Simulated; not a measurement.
Run, La₂Cu₃

The input, for the program (plane waves, PAW):

```yaml
crystal:
  lattice:
    - [2.029152, 3.541831, -0.021013]
    - [-2.251322, 3.648775, 3.727033]
    - [2.23135, -3.679897, 3.746336]
  atoms:
    - { symbol: La, position: [0.03752, 0.997812, 0.01053] }
    - { symbol: La, position: [0.984585, 0.507838, 0.50077] }
    - { symbol: Cu, position: [0.341483, 0.90515, 0.58235], spin: 1.0 }
    - { symbol: Cu, position: [0.685672, 0.09521, 0.440538], spin: 1.0 }
    - { symbol: Cu, position: [0.628083, 0.559973, 0.90688], spin: 1.0 }
kpoints:
  mp_grid: { grid: [5, 4, 4], shift: [0.0, 0.0, 0.5] }
magnetization:
  spin_polarized: true
scf:
  occupations: { method: fermi_dirac, width: 0.0196 }
  lower_state_search: "off"
  max_iter: 200
hamiltonian:
  pseudopotentials: { kind: paw }
  xc: r2scan
basis:
  ecutwfc: 500
  fft_grid_basis: typed
output:
  forces: true
  stress: true
  eigenvalues: true
  populations: true
  elf: true
  write_potential: true
  volumetric_format: npy
  dos:
    e_range: [-12, 8]
    de: 0.05
    projected: { site_lists: { Cu: [Cu], La: [La] } }
checkpoint:
  read: saved_state
```

The saved state is an earlier solution for the same cell, perhaps on another mesh. The state carries no moments; the state need not be the lowest.

Excerpt of what it printed:

```
SCF iter   1: F=-32423.1969 eV  Δρ=1.19e-2  dr2=1.53e-2  dr2_τ=3.95e-2  dr2_m=1.06e-1  M=-0.028 μB ∫|m|=0.125 μB
SCF iter   2: F=-32423.2564 eV  Δρ=8.60e-3  dr2=3.24e-3  dr2_τ=6.60e-3  dr2_m=5.38e-2  M=-0.043 μB ∫|m|=0.090 μB  defer=3  κ⁻¹=1.0e0(r=1)
SCF iter   3: F=-32423.2808 eV  Δρ=6.15e-3  dr2=7.27e-4  dr2_τ=3.34e-3  dr2_m=2.72e-2  M=-0.036 μB ∫|m|=0.076 μB  κ⁻¹=7.4e-2(r=2)
SCF iter   4: F=-32423.2952 eV  Δρ=4.33e-3  dr2=3.92e-4  dr2_τ=1.63e-3  dr2_m=1.38e-2  M=-0.029 μB ∫|m|=0.061 μB  κ⁻¹=6.8e-3(r=3)
SCF iter   5: F=-32423.3040 eV  Δρ=2.91e-3  dr2=1.67e-4  dr2_τ=7.90e-4  dr2_m=7.06e-3  M=-0.023 μB ∫|m|=0.048 μB  defer=7  κ⁻¹=1.2e-3(r=4)
SCF iter   6: F=-32423.3094 eV  Δρ=1.86e-3  dr2=6.31e-5  dr2_τ=3.87e-4  dr2_m=3.62e-3  M=-0.019 μB ∫|m|=0.039 μB  defer=14  κ⁻¹=6.0e-5(r=5)
SCF iter   7: F=-32423.3125 eV  Δρ=1.33e-3  dr2=2.93e-5  dr2_τ=1.94e-4  dr2_m=1.86e-3  M=-0.017 μB ∫|m|=0.033 μB  defer=14
SCF iter   8: F=-32423.3164 eV  Δρ=1.71e-4  dr2=3.25e-5  dr2_τ=4.33e-6  dr2_m=1.78e-5  M=-0.012 μB ∫|m|=0.019 μB  defer=14  κ⁻¹=1.0e0(r=1)
SCF iter   9: F=-32423.3164 eV  Δρ=8.17e-5  dr2=2.41e-5  dr2_τ=7.21e-8  dr2_m=1.58e-6  M=-0.009 μB ∫|m|=0.014 μB  defer=14  κ⁻¹=4.4e-3(r=2)
SCF iter  10: F=-32423.3164 eV  Δρ=5.35e-5  dr2=1.48e-5  dr2_τ=3.42e-8  dr2_m=2.85e-7  M=-0.006 μB ∫|m|=0.009 μB  defer=14  κ⁻¹=6.0e-4(r=3)
…
SCF iter  15: F=-32423.3164 eV  Δρ=3.26e-6  dr2=4.23e-8  dr2_τ=1.79e-10  dr2_m=5.24e-9  M=-0.003 μB ∫|m|=0.003 μB  κ⁻¹=3.4e-6(r=8)
SCF iter  16: F=-32423.3164 eV  Δρ=2.16e-6  dr2=1.55e-8  dr2_τ=7.81e-11  dr2_m=1.68e-9  M=-0.003 μB ∫|m|=0.003 μB  κ⁻¹=1.3e-4(r=8)
SCF iter  17: F=-32423.3164 eV  Δρ=1.58e-6  dr2=4.81e-9  dr2_τ=5.21e-11  dr2_m=1.40e-9  M=-0.003 μB ∫|m|=0.003 μB  κ⁻¹=2.1e-4(r=8)
SCF iter  18: F=-32423.3164 eV  Δρ=1.05e-6  dr2=2.47e-9  dr2_τ=2.25e-11  dr2_m=5.36e-10  M=-0.003 μB ∫|m|=0.003 μB  κ⁻¹=4.0e-5(r=8)
SCF iter  19: F=-32423.3164 eV  Δρ=7.65e-7  dr2=1.09e-9  dr2_τ=6.66e-12  dr2_m=2.00e-10  M=-0.002 μB ∫|m|=0.002 μB  κ⁻¹=1.3e-4(r=8)
SCF iter  20: F=-32423.3164 eV  Δρ=4.67e-7  dr2=2.69e-10  dr2_τ=3.54e-12  dr2_m=1.37e-10  M=-0.002 μB ∫|m|=0.002 μB  κ⁻¹=5.0e-5(r=8)
SCF iter  21: F=-32423.3164 eV  Δρ=3.44e-7  dr2=6.03e-11  dr2_τ=2.52e-12  dr2_m=1.04e-10  M=-0.002 μB ∫|m|=0.002 μB  κ⁻¹=1.4e-4(r=8)
SCF iter  22: F=-32423.3164 eV  Δρ=3.14e-7  dr2=3.56e-11  dr2_τ=2.31e-12  dr2_m=9.11e-11  M=-0.002 μB ∫|m|=0.002 μB  κ⁻¹=1.4e-4(r=8)
SCF iter  23: F=-32423.3164 eV  Δρ=2.92e-7  dr2=1.89e-11  dr2_τ=2.04e-12  dr2_m=8.10e-11  M=-0.002 μB ∫|m|=0.002 μB  κ⁻¹=1.1e-4(r=8)
SCF iter  24: F=-32423.3164 eV  Δρ=2.54e-7  dr2=8.34e-12  dr2_τ=1.42e-12  dr2_m=5.87e-11  M=-0.001 μB ∫|m|=0.001 μB
Magnetization: -0.0014 μB (39.4993 up, 39.5007 down)
Absolute magnetization: 0.0015 μB (∫|ρ↑−ρ↓|, with the PAW one-centre terms)
Spin contamination: 0.0000 ħ² per cell (⟨S²⟩ above its minimum at these occupations)
Per-site moments (μB) at R_I (Å): [(-0.0002, 1.2175), (-0.0001, 1.1838), (-4.776e-5, 0.9734), (-2.088e-5, 0.9734), (-4.039e-5, 1.0447)]
Free energy (F): -32423.3164 eV
Harris-Foulkes:  -32423.3164 eV  (|F-HF|=4.37e-10)
Internal energy: -32423.3108 eV  (E = F + TS)
E sigma→0 (E₀):  -32423.3136 eV
Entropy (-TS):   -0.0056 eV (-1.127 meV/atom)
Fermi energy:    12.2190 eV
--- Per-component energies (eV) ---
  E_band       = -1507.9786
  E_kinetic    = 1285.9016
  E_local      = -17728.5237  (includes V_loc(G=0)·N_el)
  E_nonlocal   = 1364.2768
  E_hartree    = 7904.2058
  E_xc         = -514.7642
  E_vxc        = -695.1023  (∫ρ·V_xc dr)
  E_paw        = -15903.1322  (= ΣΔE_a)
  E_vpaw       = -1587.4440  (= ΣTr[D̂ρ^β])
  E_aug_tail   = 0.0004  (compensation charges beyond the density's cutoff)
  E_vtau       = 44.5011  (kinetic-family band-sum trace: ∫τ·v_τ [+ j·A + Jᵃ·Aᵃ] dr)
  E_ewald      = -8830.5090
  E_core_change = -0.7663  (= ΣΔE_core)
  E_smearing   = -0.0056  (= −TS)
--- Stress (GPa, compression-positive) ---
        2.0733       1.7185      -0.1605
        1.7185       1.8583       0.0733
       -0.1605       0.0733       2.4915
  P = ⅓ Tr σ = 2.1410 GPa (21.410 kbar)
--- Löwdin populations: 5 sites ---
  site symbol       q [e]    m [muB]
     0     La     11.2424    -0.0007
     1     La     11.3282    -0.0005
     2     Cu     18.6776     0.0000
     3     Cu     18.6898     0.0000
     4     Cu     18.7076     0.0000
  spilling = 0.0045 (of n_electrons = 79.0000)
```

Origin: a cell with a point defect, so it need not be a known compound. Caveats: the k mesh is coarse if the cell is a metal; f levels without a U or exact exchange are poorly placed.

The run behind this (5 atoms in its input) took 9.8 min of wall time on one thread (processor not recorded). The program was a development build.
